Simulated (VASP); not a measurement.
# FeBiO3 (Pm-3m) in VASP: single point with PBE+U

Aim: the single point of FeBiO3 with PBE+U.

Everything below comes from runs of VASP 6.6.1. Logs are shortened: lines on timing, memory, paths and dates and some standing lists are left out, and cuts for length are marked.

## 1. The structure

Symmetry: Pm-3m, No. 221, cubic system. Conventional cell: a = 3.892 Å, b = 3.892 Å, c = 3.892 Å, α = 90.00°, β = 90.00°, γ = 90.00°. Around Fe (site symmetry m-3m) lie 6 O at 1.95 Å. Around O (site symmetry 4/mmm) lie 2 Fe at 1.95 Å. Around Bi (site symmetry m-3m) lie 12 O at 2.75 Å.

The cell was built by a generator and needn't be a form met in nature.

## 2. Single point, PBE+U, collinear spin, typed start

Contents of INCAR:

```
ALGO     = Normal         # electronic algorithm
EDIFF    = 1E-7           # SCF threshold, eV
ENCUT    = 520            # plane-wave cutoff, eV
GGA      = PE             # functional
ISIF     = 2              # what is computed and relaxed
ISMEAR   = -1             # smearing method
ISPIN    = 2              # spin polarisation
LASPH    = T              # aspherical terms in the spheres
LCHARG   = F              # write CHGCAR
LDAU     = T              # DFT+U
LDAUJ    = 0 0 0        
LDAUL    = 2 -1 -1        # shell
LDAUPRINT= 1            
LDAUTYPE = 2            
LDAUU    = 3.11 0 0       # U, eV
LMAXMIX  = 4              # l up to which the mixer works
LORBIT   = 11             # projections on sites
LREAL    = F              # projectors in reciprocal space
LWAVE    = F              # write WAVECAR
MAGMOM   = 4 0 0 0 0      # initial moments
NBANDS   = 32             # bands
NELM     = 150            # most SCF steps
PREC     = Accurate       # precision mode
SIGMA    = 0.1            # smearing width, eV
```

Contents of KPOINTS:

```
k-points
0
Gamma
  6 6 6
```

Contents of POSCAR:

```
FeBiO3
1.0
    3.8920952100      0.0000000000      0.0000000000
    0.0000000000      3.8920952100      0.0000000000
    0.0000000000      0.0000000000      3.8920952100
Fe O Bi
1 3 1
Direct
    0.0000000000      0.0000000000      0.0000000000
    0.5000000000      0.0000000000      0.0000000000
    0.0000000000      0.5000000000      0.0000000000
    0.0000000000      0.0000000000      0.5000000000
    0.5000000000      0.5000000000      0.5000000000
```

Potentials or basis: VASP PAW PBE potentials, release 64 (Fe, O, Bi_d).

Run with:

```sh
cat potpaw_PBE.64/Fe/POTCAR potpaw_PBE.64/O/POTCAR potpaw_PBE.64/Bi_d/POTCAR > POTCAR
mpirun -np 1 vasp_std > vasp.out
```

OUTCAR:

```text
EDIFF = 1E-7
   ENCUT = 520
   GGA = PE
   ISIF = 2
   ISMEAR = -1
   ISPIN = 2
   LASPH = T
   LORBIT = 11
   LREAL = F
   NELM = 150
   PREC = Accurate

 ion  position               nearest neighbor table
   1  0.000  0.000  0.000-   2 1.95   3 1.95   4 1.95   4 1.95   3 1.95   2 1.95   5 3.37   5 3.37
                             5 3.37   5 3.37   5 3.37   5 3.37   5 3.37   5 3.37
   2  0.500  0.000  0.000-   1 1.95   1 1.95   5 2.75   5 2.75   5 2.75   5 2.75
   3  0.000  0.500  0.000-   1 1.95   1 1.95   5 2.75   5 2.75   5 2.75   5 2.75
   4  0.000  0.000  0.500-   1 1.95   1 1.95   5 2.75   5 2.75   5 2.75   5 2.75
   5  0.500  0.500  0.500-   2 2.75   3 2.75   4 2.75   2 2.75   3 2.75   2 2.75   4 2.75   2 2.75
                             3 2.75   4 2.75   3 2.75   4 2.75   1 3.37   1 3.37   1 3.37   1 3.37

  LATTYP: Found a simple cubic cell.
 ALAT       =     3.8920952100

  Lattice vectors:

 A1 = (   3.8920952100,   0.0000000000,   0.0000000000)
 A2 = (   0.0000000000,   3.8920952100,   0.0000000000)
 A3 = (   0.0000000000,   0.0000000000,   3.8920952100)

Analysis of symmetry for initial positions (statically):
=====================================================================
 Subroutine PRICEL returns:
 Original cell was already a primitive cell.

 Routine SETGRP: Setting up the symmetry group for a
 simple cubic supercell.

 Subroutine GETGRP returns: Found 48 space group operations
 (whereof 48 operations were pure point group operations)
 out of a pool of 48 trial point group operations.

The static configuration has the point symmetry O_h .

Analysis of symmetry for dynamics (positions and initial velocities):
=====================================================================
 Subroutine PRICEL returns:
 Original cell was already a primitive cell.

 Routine SETGRP: Setting up the symmetry group for a
 simple cubic supercell.

 Subroutine GETGRP returns: Found 48 space group operations
 (whereof 48 operations were pure point group operations)
 out of a pool of 48 trial point group operations.

The dynamic configuration has the point symmetry O_h .

Analysis of structural, dynamic, and magnetic symmetry:
=====================================================================
 Subroutine PRICEL returns:
 Original cell was already a primitive cell.

 Routine SETGRP: Setting up the symmetry group for a
 simple cubic supercell.

 Subroutine GETGRP returns: Found 48 space group operations
 (whereof 48 operations were pure point group operations)
 out of a pool of 48 trial point group operations.

The overall configuration has the point symmetry O_h .

 Subroutine INISYM returns: Found 48 space group operations
 (whereof 48 operations are pure point group operations),
 and found     1 'primitive' translations

----------------------------------------------------------------------------------------

                                     Primitive cell

  volume of cell :      58.9590

  direct lattice vectors                    reciprocal lattice vectors
     3.892095210  0.000000000  0.000000000     0.256931022  0.000000000  0.000000000
     0.000000000  3.892095210  0.000000000     0.000000000  0.256931022  0.000000000
     0.000000000  0.000000000  3.892095210     0.000000000  0.000000000  0.256931022

  length of vectors
     3.892095210  3.892095210  3.892095210     0.256931022  0.256931022  0.256931022

  position of ions in fractional coordinates (direct lattice)
     0.000000000  0.000000000  0.000000000
     0.500000000  0.000000000  0.000000000
     0.000000000  0.500000000  0.000000000
     0.000000000  0.000000000  0.500000000
     0.500000000  0.500000000  0.500000000

  ion indices of the primitive-cell ions
   primitive index   ion index
                 1           1
                 2           2
                 3           3
[... 91 lines left out ...]
  Fermi-wavevector in a.u.,A,eV,Ry     =   1.450394  2.740847 28.621797  2.103643
  Thomas-Fermi vector in A             =   2.568011
   LORBIT       =     11    0 simple, 1 ext, 2 COOP (PROOUT), +10 PAW based schemes
 LDA+U is selected, type is set to LDAUTYPE =  2
   angular momentum for each species LDAUL =     2   -1   -1
   U (eV)           for each species LDAUU =   3.1  0.0  0.0
   J (eV)           for each species LDAUJ =   0.0  0.0  0.0
   GGA     = PE    functional components
   LHFCALC =     F    Hartree Fock is set to
   AEXX    =    0.0000 exact exchange contribution
   IVDW    =     0    specifies the selected vdW correction
   LEPSILON=     F    determine dielectric tensor
   LRPA    =     F    only Hartree local field effects (RPA)
 spin polarized calculation
  energy-cutoff  :      520.00
  volume of cell :       58.96
 maximum number of plane-waves:      1622
 NGX is ok and might be reduce to    30
   NGX = 15   NGY = 15   NGZ = 15

atom =   1  type =  1  l = 2

 onsite density matrix

spin component  1

  0.9805  0.0000  0.0000  0.0000 -0.0000
  0.0000  0.9805  0.0000 -0.0000  0.0000
  0.0000  0.0000  1.0598  0.0000  0.0000
  0.0000 -0.0000  0.0000  0.9805 -0.0000
 -0.0000  0.0000  0.0000 -0.0000  1.0598

spin component  2

  0.1123 -0.0000 -0.0000 -0.0000  0.0000
 -0.0000  0.1123 -0.0000  0.0000 -0.0000
 -0.0000 -0.0000  0.2848 -0.0000  0.0000
 -0.0000  0.0000 -0.0000  0.1123  0.0000
  0.0000 -0.0000  0.0000  0.0000  0.2848

 occupancies and eigenvectors

  o =  0.1123  v =  0.0000  0.0000  0.0000  0.0000  0.0000  0.0000 -0.0244  0.0000  0.9997  0.0000      0.0000  0.0000  0.0000  0.0000  0.0000  0.0000  0.0000  0.0000  0.0000  0.0000
  o =  0.1123  v =  0.0000  0.0000  0.0000  0.0000  0.0000  1.0000  0.0000  0.0000  0.0000  0.0000      0.0000  0.0000  0.0000  0.0000  0.0000  0.0000  0.0000  0.0000  0.0000  0.0000
  o =  0.1123  v =  0.0000  0.0000  0.0000  0.0000  0.0000  0.0000  0.9997 -0.0000  0.0244  0.0000      0.0000  0.0000  0.0000  0.0000  0.0000  0.0000  0.0000  0.0000  0.0000  0.0000
  o =  0.2848  v =  0.0000  0.0000  0.0000  0.0000  0.0000  0.0000 -0.0000 -0.9994  0.0000  0.0338      0.0000  0.0000  0.0000  0.0000  0.0000  0.0000  0.0000  0.0000  0.0000  0.0000
  o =  0.2848  v =  0.0000  0.0000  0.0000  0.0000  0.0000  0.0000 -0.0000  0.0338 -0.0000  0.9994      0.0000  0.0000  0.0000  0.0000  0.0000  0.0000  0.0000  0.0000  0.0000  0.0000
  o =  0.9805  v =  1.0000  0.0000  0.0000  0.0000  0.0000  0.0000  0.0000  0.0000  0.0000  0.0000      0.0000  0.0000  0.0000  0.0000  0.0000  0.0000  0.0000  0.0000  0.0000  0.0000
  o =  0.9805  v =  0.0000  0.9969  0.0000 -0.0787 -0.0000  0.0000  0.0000  0.0000  0.0000  0.0000      0.0000  0.0000  0.0000  0.0000  0.0000  0.0000  0.0000  0.0000  0.0000  0.0000
  o =  0.9805  v =  0.0000  0.0787  0.0000  0.9969  0.0000  0.0000  0.0000  0.0000  0.0000  0.0000      0.0000  0.0000  0.0000  0.0000  0.0000  0.0000  0.0000  0.0000  0.0000  0.0000
  o =  1.0598  v =  0.0000  0.0000 -0.0082 -0.0000  1.0000  0.0000  0.0000  0.0000  0.0000  0.0000      0.0000  0.0000  0.0000  0.0000  0.0000  0.0000  0.0000  0.0000  0.0000  0.0000
  o =  1.0598  v =  0.0000 -0.0000  1.0000 -0.0000  0.0082  0.0000  0.0000  0.0000  0.0000  0.0000      0.0000  0.0000  0.0000  0.0000  0.0000  0.0000  0.0000  0.0000  0.0000  0.0000

 number of electron      40.9999994 magnetization       4.8497295

 Free energy of the ion-electron system (eV)
  ---------------------------------------------------
  ext. energy  EPLUGINS =         0.00000000
  ---------------------------------------------------
  free energy    TOTEN  =       -30.48313278 eV

  energy without entropy =      -30.45303383  energy(sigma->0) =      -30.46808331

 E-fermi :   7.9828     XC(G=0): -11.7820

 val. band max:        7.8407480500   @ k =   0.5000   0.3333   0.3333
 cond. band min:       8.0465215320   @ k =   0.0000   0.0000   0.0000
 fundamental gap:      0.2057734820
 Fermi energy:         7.9828261531

 spin component 1

 k-point     1 :       0.0000    0.0000    0.0000
  band No.  band energies     occupation
      1     -16.6150      1.00000
      2     -16.6150      1.00000
      3     -16.5412      1.00000
      4     -16.5412      1.00000
      5     -16.5412      1.00000
      6     -12.3700      1.00000
[... 689 lines left out ...]
     31      23.8730      0.00000
     32      23.8730      0.00000
 Fermi energy:         7.9828261531

 spin component 2

 k-point     1 :       0.0000    0.0000    0.0000
  band No.  band energies     occupation
      1     -16.6087      1.00000
      2     -16.6087      1.00000
      3     -16.5400      1.00000
      4     -16.5400      1.00000
      5     -16.5400      1.00000
      6     -12.0498      1.00000
[... 689 lines left out ...]
     31      23.9533      0.00000
     32      23.9533      0.00000

------------------------ aborting loop because EDIFF is reached ----------------------------------------

  FORCE on cell =-STRESS in cart. coord.  units (eV):
  Direction    XX          YY          ZZ          XY          YZ          ZX
  --------------------------------------------------------------------------------------
  -------------------------------------------------------------------------------------
  Total        2.1295345      2.1295345      2.1295345      0.0000000      0.0000000     -0.0000000
  in kB       57.8688566     57.8688566     57.8688566      0.0000000      0.0000000     -0.0000000
  external PRESSURE =      57.8688566 kB  Pullay stress =       0.0000000 kB

 VOLUME and BASIS-vectors are now :
 -----------------------------------------------------------------------------
  energy-cutoff  :      520.00
  volume of cell :       58.96
      direct lattice vectors                 reciprocal lattice vectors
     3.892095210  0.000000000  0.000000000     0.256931022  0.000000000  0.000000000
     0.000000000  3.892095210  0.000000000     0.000000000  0.256931022  0.000000000
     0.000000000  0.000000000  3.892095210     0.000000000  0.000000000  0.256931022

 POSITION                                       TOTAL-FORCE (eV/Angst)
 -----------------------------------------------------------------------------------
      0.00000      0.00000      0.00000         0.000000      0.000000      0.000000
      1.94605      0.00000      0.00000         0.000000      0.000000      0.000000
      0.00000      1.94605      0.00000         0.000000      0.000000      0.000000
      0.00000      0.00000      1.94605         0.000000      0.000000      0.000000
      1.94605      1.94605      1.94605         0.000000      0.000000      0.000000
 -----------------------------------------------------------------------------------
    total drift:                                0.000000     -0.000000      0.000000

  FREE ENERGIE OF THE ION-ELECTRON SYSTEM (eV)
  ---------------------------------------------------
  free  energy   TOTEN  =       -30.4831327843 eV

  energy  without entropy=      -30.4530338340  energy(sigma->0) =      -30.46808331

 total charge

# of ion       s       p       d       tot
------------------------------------------
    1        0.419   0.669   5.935   7.022
    2        1.575   3.427   0.000   5.002
    3        1.575   3.427   0.000   5.002
    4        1.575   3.427   0.000   5.002
    5        1.671   0.692   9.972  12.335
--------------------------------------------------
tot          6.815  11.643  15.907  34.364

 magnetization (x)

# of ion       s       p       d       tot
------------------------------------------
    1        0.028   0.047   4.149   4.224
    2        0.013   0.163   0.000   0.176
    3        0.013   0.163   0.000   0.176
    4        0.013   0.163   0.000   0.176
    5        0.001   0.008  -0.000   0.009
--------------------------------------------------
tot          0.068   0.543   4.149   4.760
```

Wall time 64 s (1 thread of AMD EPYC 9R45 (Zen 5), shared host); peak memory 0.18 GiB.

Results:

```yaml
Free_energy: -30.4831 eV
Pressure: 5.8 GPa
Band_gap_on_the_k_mesh: none (metal or under the smearing width)
Net_moment: 4.85 μB per cell
Site_moments: Fe +4.22; O +0.18; Bi +0.01 μB
Valence_electrons_inside_the_program's_atomic_spheres: Fe 7.02; O 5.00; Bi 12.34
```

Eigenvalues of the final occupation matrices:
| site | spin | trace | eigenvalues |
| --- | --- | --- | --- |
| site 1 d | 1 | 5.06 | 0.98 0.98 0.98 1.06 1.06 |
| site 1 d | 2 | 0.91 | 0.11 0.11 0.11 0.28 0.28 |

Caveat: spin-orbit coupling is left out, which moves the levels of the heavy elements; a cell with one magnetic atom can't hold antiferromagnetic order, which such compounds often take. The state reached can hang on the start; a lower one may exist.
